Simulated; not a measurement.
Method: DFT PBE, scalar-relativistic, plane waves, PAW. All cells share a 420 eV cutoff and Γ-centred k meshes spaced at most about 0.3 Å⁻¹ (2π included). No spin polarisation.

Each guess is relaxed in cell and atoms at zero pressure, on a coarse mesh first where it starts far from rest and then on a converged one. The steps can't lower the symmetry of the start, but it can rise. Energies are static (0 K, no zero-point motion).

Two unrelaxed guesses for Te3Pb4Se:

A.

```cif
data_structure
_symmetry_space_group_name_H-M 'Pm-3m'
_symmetry_Int_Tables_number 221
_cell_length_a 6.3490
_cell_length_b 6.3490
_cell_length_c 6.3490
_cell_angle_alpha 90.000
_cell_angle_beta 90.000
_cell_angle_gamma 90.000
_cell_volume 255.92
loop_
_atom_site_label
_atom_site_type_symbol
_atom_site_symmetry_multiplicity
_atom_site_Wyckoff_symbol
_atom_site_fract_x
_atom_site_fract_y
_atom_site_fract_z
_atom_site_occupancy
Te1 Te 3 d 0.50000 0.00000 0.00000 1
Pb1 Pb 3 c 0.00000 0.50000 0.50000 1
Pb2 Pb 1 a 0.00000 0.00000 0.00000 1
Se1 Se 1 b 0.50000 0.50000 0.50000 1
```

B.

```cif
data_structure
_symmetry_space_group_name_H-M 'P4/mmm'
_symmetry_Int_Tables_number 123
_cell_length_a 4.4894
_cell_length_b 4.4894
_cell_length_c 12.6979
_cell_angle_alpha 90.000
_cell_angle_beta 90.000
_cell_angle_gamma 90.000
_cell_volume 255.92
loop_
_atom_site_label
_atom_site_type_symbol
_atom_site_symmetry_multiplicity
_atom_site_Wyckoff_symbol
_atom_site_fract_x
_atom_site_fract_y
_atom_site_fract_z
_atom_site_occupancy
Te1 Te 1 a 0.00000 0.00000 0.00000 1
Te2 Te 2 h 0.50000 0.50000 0.25000 1
Pb1 Pb 2 g 0.00000 0.00000 0.75000 1
Pb2 Pb 1 c 0.50000 0.50000 0.00000 1
Pb3 Pb 1 d 0.50000 0.50000 0.50000 1
Se1 Se 1 b 0.00000 0.00000 0.50000 1
```

Question: Where do they end, and which end is lower?

Answer: B ends lower, by 5 meV/atom. A: Pm-3m at 32.0 Å³/atom → Pm-3m at 34.2 Å³/atom; B: P4/mmm at 32.0 Å³/atom → P4/mmm at 34.2 Å³/atom. Counting Se or Te atoms around Pb (for each partner element, those within 1.25 times its shortest distance or 1.15 times the sum of covalent radii, where it is the nearest in units of that sum or under 1.3), the end of A and the end of B both have Pb 6. End of A. Conventional cell: a = 6.492 Å. Te has 6 Pb at 3.25 Å; around Pb on a site of symmetry 4/mmm lie 2 Se at 3.25 Å and 4 Te at 3.25 Å; around Se lie 6 Pb at 3.25 Å; 1 more site not described. End of B. Conventional cell: a = 4.593 Å, c = 12.961 Å. Around Te on a site of symmetry 4/mmm lie 6 Pb at 3.25–3.35 Å; Pb on a site of symmetry 4mm has 1 Se at 3.13 Å and 5 Te at 3.25–3.35 Å; Se has 6 Pb at 3.13–3.25 Å; 3 more sites not described.

Ends held by symmetry can be saddle points. Neither end is the lowest form computed: that has Te and Se ordered on rock salt sites, space group Fmm2 (No. 42) and lies 4 meV/atom below the better end. Spin–orbit coupling, which can matter for Pb and Te, is left out. Some structure types and database cells were kept out of the candidates from the start, so a known form may be missing.
